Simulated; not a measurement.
input.yaml

```yaml
crystal:
  lattice:
    - [0.0, 2.1950996517, 2.1950996517]
    - [2.1950996517, 0.0, 2.1950996517]
    - [2.1950996517, 2.1950996517, 0.0]
  atoms:
    - { symbol: Ni, position: [0.0, 0.0, 0.0], spin: 0.457 }
    - { symbol: Ni, position: [0.5, 0.5, 0.5], spin: 0.457 }
hamiltonian:
  xc: lda
  pseudopotentials:
    kind: paw
    paw:
      Ni: "pseudopotentials/Ni.paw"
basis:
  ecutwfc: 420
  fft_grid_basis: typed
kpoints:
  mp_grid: { grid: [14, 14, 14], shift: [0, 0, 0] }
magnetization:
  spin_polarized: true
scf:
  occupations: { method: fermi_dirac, width: 0.05 }
  lower_state_search: "off"
output:
  stress: true
  write_density: true
  write_potential: true
  elf: true
  volumetric_format: npy
```

and its output:

```
Warning: the record states the generating functional pbe (its physics header spells it `PBE`), which answers neither for hamiltonian.xc's functional nor for the lda family's — results may be inconsistent (PPs are generated against a specific XC)
Engine: dft, aarch64-unknown-linux-gnu
Pseudopotentials: kind: paw
Pseudopotential: Ni, paw, valence charge 18, recommended cutoff 420 eV (normal) 
Functional definition: SPW92
  exchange = slater_x
  correlation = pw_c
Crystal: 2 atoms, lattice volume = 21.154 Å³
Basis set: ecut = 420 eV, 411 PW (Γ)
Bands: 23, of which v1, the nominal top of the filled ones, is band 18 counted from 1 (17 counted from 0)
Symmetry: 96 space group operations
Space group: Pm-3m (ITA 221), of the structure as read, at distance tolerance 2.8e-5 Å
Magnetic group: BNS 221.92 (UNI 1594), of the structure as read, at distance tolerance 2.8e-5 Å
k-points: 104 of 2744
Non-local potential: Ni, projectors of the file, l = 0: 3, l = 1: 2, l = 2: 3, l = 3: 1
PAW form: soft (Blöchl's): semilocal exchange-correlation on the pseudo side does not see the compensation charge
PAW frozen core: Ni, regenerated for the run's functional, and the local potential with it (the file was generated under x = pbe(κ = 0.804, μ = 0.2195149727645171), c = pbe(β = 0.06672455060314922))
PAW one-centre angular grid: Ni, 590 points (default); XC on 64 Gauss nodes
Initial density: superposition of atomic densities (chi_scale 0.1, normalization cell)
Starting moments: Σ|m| = 0.914 μB on 2 of 2 sites
Initial wavefunctions: pseudopotential atomic-orbital guess
Functional: x = slater, c = lda
iter 1 solved again at ethr=8.13e-4 eV; its pass at ethr=3.10e-3 eV (dr2=2.93e-1 eV) is discarded
SCF iter   1: F=—  HF=-11545.145192 eV  |F-HF|=—  |Δ(HF+E_count)|=         —  Δρ=2.56e-2 (↑2.56e-2 ↓2.48e-2)  dr2=2.92e-1  dr2_m=6.08e-3  M=0.753 μB ∫|m|=0.759 μB  β_m=0.30  ethr=8.13e-4  ⟨swp⟩=1.0  Hψ=24453  notcnv=0
spin=Collinear: Kerker preconditioning applied to the charge; magnetization (m = ρ↑ − ρ↓) channel mixes plain (no charge-response kernel on spin).
SCF iter   2: F=—  HF=-11545.132038 eV  |F-HF|=—  |Δ(HF+E_count)|=   1.32e-2  Δρ=1.57e-2 (↑1.57e-2 ↓1.25e-2)  dr2=9.64e-2  dr2_m=3.01e-3  M=0.767 μB ∫|m|=0.774 μB  β_m=0.30  ethr=8.11e-4  ⟨swp⟩=2.0  Hψ=5718  notcnv=0
SCF iter   3: F=—  HF=-11545.119074 eV  |F-HF|=—  |Δ(HF+E_count)|=   1.30e-2  Δρ=8.26e-3 (↑8.26e-3 ↓5.75e-3)  dr2=3.08e-2  dr2_m=1.78e-3  M=0.777 μB ∫|m|=0.784 μB  β_m=0.30  ethr=2.68e-4  ⟨swp⟩=2.0  Hψ=5716  notcnv=0
SCF iter   4: F=—  HF=-11545.098598 eV  |F-HF|=—  |Δ(HF+E_count)|=   2.05e-2  Δρ=7.88e-3 (↑2.68e-3 ↓7.88e-3)  dr2=3.75e-3  dr2_m=1.78e-3  M=0.795 μB ∫|m|=0.803 μB  β_m=1.00  ethr=8.57e-5  ⟨swp⟩=2.0  Hψ=7807  notcnv=0
SCF iter   5: F=—  HF=-11545.106062 eV  |F-HF|=—  |Δ(HF+E_count)|=   7.46e-3  Δρ=3.49e-3 (↑2.26e-3 ↓3.49e-3)  dr2=2.80e-3  dr2_m=8.08e-5  M=0.796 μB ∫|m|=0.809 μB  β_m=1.00  ethr=1.04e-5  ⟨swp⟩=2.1  Hψ=9282  notcnv=0
SCF iter   6: F=—  HF=-11545.108219 eV  |F-HF|=—  |Δ(HF+E_count)|=   2.16e-3  Δρ=2.05e-3 (↑1.39e-3 ↓2.05e-3)  dr2=1.43e-3  dr2_m=2.37e-5  M=0.799 μB ∫|m|=0.812 μB  β_m=1.00  ethr=7.78e-6  ⟨swp⟩=2.0  Hψ=7479  notcnv=0
SCF iter   7: F=—  HF=-11545.107934 eV  |F-HF|=—  |Δ(HF+E_count)|=   2.85e-4  Δρ=8.87e-4 (↑8.87e-4 ↓5.33e-4)  dr2=1.91e-4  dr2_m=6.76e-6  M=0.800 μB ∫|m|=0.815 μB  β_m=0.30  ethr=3.98e-6  ⟨swp⟩=1.3  Hψ=5084  notcnv=0
Mixer restart at iter 7: flushing history
spin-set hold released at iteration 7 (site moments contracting): the magnetisation degrees of freedom join the quasi-Newton model from the next iteration; the mixer history was flushed
SCF iter   8: F=—  HF=-11545.108256 eV  |F-HF|=—  |Δ(HF+E_count)|=   3.22e-4  Δρ=8.89e-4 (↑8.89e-4 ↓2.20e-4)  dr2=1.15e-4  dr2_m=2.71e-5  M=0.803 μB ∫|m|=0.817 μB  β_m=0.64  ethr=5.30e-7  ⟨swp⟩=1.0  Hψ=4937  notcnv=0
SCF iter   9: F=—  HF=-11545.108578 eV  |F-HF|=—  |Δ(HF+E_count)|=   3.22e-4  Δρ=6.81e-4 (↑6.81e-4 ↓6.41e-4)  dr2=2.97e-6  dr2_m=8.37e-5  M=0.814 μB ∫|m|=0.830 μB  β_m=0.82  ethr=3.19e-7  ⟨swp⟩=2.1  Hψ=7764  notcnv=0
SCF iter  10: F=—  HF=-11545.108628 eV  |F-HF|=—  |Δ(HF+E_count)|=   4.98e-5  Δρ=7.69e-4 (↑2.18e-4 ↓7.69e-4)  dr2=1.06e-4  dr2_m=1.69e-5  M=0.824 μB ∫|m|=0.840 μB  β_m=0.82  ethr=8.24e-9  ⟨swp⟩=2.4  Hψ=8845  notcnv=0
SCF iter  11: F=—  HF=-11545.108608 eV  |F-HF|=—  |Δ(HF+E_count)|=   1.95e-5  Δρ=3.95e-4 (↑3.95e-4 ↓1.99e-4)  dr2=2.98e-5  dr2_m=2.14e-6  M=0.825 μB ∫|m|=0.841 μB  β_m=0.73  ethr=8.24e-9  ⟨swp⟩=3.2  Hψ=10519  notcnv=0
SCF iter  12: F=—  HF=-11545.108606 eV  |F-HF|=—  |Δ(HF+E_count)|=   1.80e-6  Δρ=1.56e-4 (↑1.56e-4 ↓1.28e-4)  dr2=7.32e-6  dr2_m=7.22e-8  M=0.827 μB ∫|m|=0.844 μB  β_m=0.87  ethr=8.24e-9  ⟨swp⟩=2.1  Hψ=8578  notcnv=0
SCF iter  13: F=—  HF=-11545.108606 eV  |F-HF|=—  |Δ(HF+E_count)|=   1.27e-7  Δρ=3.92e-5 (↑3.84e-5 ↓3.92e-5)  dr2=5.55e-7  dr2_m=4.84e-9  M=0.828 μB ∫|m|=0.844 μB  β_m=0.93  ethr=8.24e-9  ⟨swp⟩=2.0  Hψ=6689  notcnv=0
SCF iter  14: F=-11545.108606 eV  HF=-11545.108606 eV  |F-HF|=7.40e-10  |Δ(HF+E_count)|=   1.00e-7  Δρ=2.56e-6 (↑1.74e-6 ↓2.56e-6)  dr2=2.12e-9  dr2_m=4.47e-10  M=0.828 μB ∫|m|=0.845 μB  ethr=2.78e-10  ⟨swp⟩=6.2  Hψ=28940  notcnv=0
SCF 1 converged in 14 iterations: F = -11545.108606 eV  dr2 = 2.12e-9
SCF converged after 14 iterations
Magnetization: 0.8282 μB (18.4141 up, 17.5859 down)
Absolute magnetization: 0.8447 μB (∫|ρ↑−ρ↓|, with the PAW one-centre terms)
Spin contamination: 0.0020 ħ² per cell (⟨S²⟩ above its minimum at these occupations)
Per-site moments (μB) at R_I (Å): [(0.41266414930154094, 0.9054786063262501), (0.41266414930154094, 0.9054786063262501)]
Free energy (F): -11545.108606 eV
Harris-Foulkes:  -11545.108606 eV  (|F-HF|=7.40e-10)
Internal energy: -11545.082251 eV  (E = F + TS)
E sigma→0 (E₀):  -11545.095428 eV
Entropy (-TS):   -0.026356 eV (-13.178 meV/atom)
Fermi energy:    18.384183 eV
--- Per-component energies (eV) ---
  E_band       = -556.053636
  E_kinetic    = 572.994893
  E_local      = -7008.285918  (includes V_loc(G=0)·N_el)
  E_nonlocal   = 1282.746303
  E_hartree    = 2937.284796
  E_xc         = -170.389795
  E_vxc        = -220.604075  (∫ρ·V_xc dr)
  E_paw        = -3129.883401  (= ΣΔE_a)
  E_vpaw       = -1057.478364  (= ΣTr[D̂ρ^β])
  E_aug_tail   = 0.000979  (compensation charges beyond the density's cutoff)
  E_ewald      = -6030.418347
  E_core_change = 0.868241  (= ΣΔE_core)
  E_smearing   = -0.026356  (= −TS)
  E_closure    = -0.000000  (closes the sum)
  Σ components = -11545.108606   (vs F -11545.108606, Δ=0.00e0)
--- Stress (GPa, compression-positive) ---
       20.130081      -0.000000      -0.000000
        0.000000      20.130081      -0.000000
       -0.000000       0.000000      20.130081
  P = ⅓ Tr σ = 20.1301 GPa (201.301 kbar)
--- Band table (eV; the first three rows and the last of 208) ---
  k-point 0 ↑: bands = ["-84.3420", "-84.1766", "-45.2599", "-45.2599", "-45.2599", "-44.9236", "-44.9236", "-44.9236", "9.1696", "13.9420", "13.9420", "14.3461", "14.3461", "14.3461", "18.2192", "18.2192", "18.2192", "19.2242", "19.2242", "31.7609", "31.7609", "31.7609", "32.7830"]
  k-point 1 ↑: bands = ["-84.3398", "-84.1786", "-45.2565", "-45.2559", "-45.2559", "-44.9287", "-44.9280", "-44.9280", "9.2989", "13.9855", "13.9855", "14.3377", "14.4004", "14.4004", "18.1759", "18.1858", "18.1858", "19.1245", "19.1245", "30.6790", "31.7315", "31.7315", "32.7772"]
  k-point 2 ↑: bands = ["-84.3335", "-84.1845", "-45.2464", "-45.2441", "-45.2441", "-44.9438", "-44.9411", "-44.9411", "9.6818", "14.1155", "14.1155", "14.3170", "14.5596", "14.5596", "18.0544", "18.0850", "18.0850", "18.8405", "18.8405", "28.4403", "31.6772", "31.6772", "33.0449"]
  k-point 103 ↓: bands = ["-83.7730", "-83.7606", "-44.8732", "-44.8610", "-44.6735", "-44.5776", "-44.3943", "-44.3862", "14.2001", "14.7324", "14.7521", "14.9641", "16.0108", "17.0907", "17.4002", "17.4654", "18.0446", "18.3221", "20.1982", "21.3902", "23.4113", "23.5427", "35.6149"]
```

Cost: the run behind this (2 atoms in its input) took 4.5 s of wall time on 2 threads (processor not recorded). The program was a development build.
